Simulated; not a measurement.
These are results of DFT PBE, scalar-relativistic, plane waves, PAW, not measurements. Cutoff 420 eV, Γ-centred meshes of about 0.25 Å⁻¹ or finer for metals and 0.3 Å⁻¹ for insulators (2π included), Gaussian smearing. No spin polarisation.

These are static total energies at zero pressure.

Two forms of Al₄Ga₃ were relaxed alike.

A.

```
CELL_PARAMETERS angstrom
-3.19765 3.19765 3.19765
3.19765 -3.19765 3.19765
3.19765 3.19765 -3.19765
ATOMIC_POSITIONS crystal
Al 0.32325 0.32325 0.32325
Al 0.00000 0.00000 0.67675
Al 0.00000 0.67675 0.00000
Al 0.67675 0.00000 0.00000
Ga 0.00000 0.50000 0.50000
Ga 0.50000 0.00000 0.50000
Ga 0.50000 0.50000 0.00000
```

B.

```
CELL_PARAMETERS angstrom
5.80736 0.00000 0.00000
0.00000 5.80736 0.00000
0.00000 0.00000 3.83190
ATOMIC_POSITIONS crystal
Al 0.23885 0.23885 0.50000
Al 0.76115 0.76115 0.50000
Al 0.76115 0.23885 0.50000
Al 0.23885 0.76115 0.50000
Ga 0.00000 0.50000 0.00000
Ga 0.50000 0.00000 0.00000
Ga 0.50000 0.50000 0.00000
```

Question: Which is lower in energy, and by how much?

Answer: B is lower, by 34 meV/atom. A has space group I-43m (No. 217), 18.7 Å³/atom and no gap on its mesh; B has space group P4/mmm (No. 123), 18.5 Å³/atom and no gap. Counting all near atoms (those within 1.25 times the shortest distance at each site; a plus sign parts nearer from farther groups; a slash parts the counts of unlike sites), A has Al 3+3+3, Ga 4+8 and B has Al 10, Ga 10/12. Even the lower one lies +0.09 eV/atom against the reference forms of the elements (uncorrected), so neither is stable at this level. In A, Al is surrounded by 3 Ga at 2.61 Å, 3 Al at 2.92 Å and 3 Ga at 3.23 Å; Ga is surrounded by 4 Al at 2.61 Å, 4 Ga at 3.20 Å and 4 Al at 3.23 Å. In B, around Al lie 2 Al at 2.77 Å, 6 Ga at 2.81–2.88 Å and 2 Al at 3.03 Å; Ga on a site of symmetry mmm has 8 Al at 2.81 Å and 2 Ga at 2.90 Å; Ga on a site of symmetry 4/mmm has 8 Al at 2.88 Å and 4 Ga at 2.90 Å. Both come from trial cells of a structure search, whose lowest cell (R-3m, 17.5 Å³/atom) lies 72 meV/atom below the lower of the two.

Cells relaxed within their symmetry can be saddle points. Some structure types and database cells were kept out of the candidates from the start, so a known form may be missing.

Timing: 3 of the runs behind this (PBE cell relaxation; inputs of 7 atoms) took 17 s to 2.4 min of wall time each, on one thread of Intel Xeon 6975P-C (Granite Rapids). Launch command: `dft run input.yaml --threads 1 --pin off --max-ram 2560MiB --backend cpu --events-out ev --progress --plain --runs-dir out`. The hosts were shared, and the program was a development build.
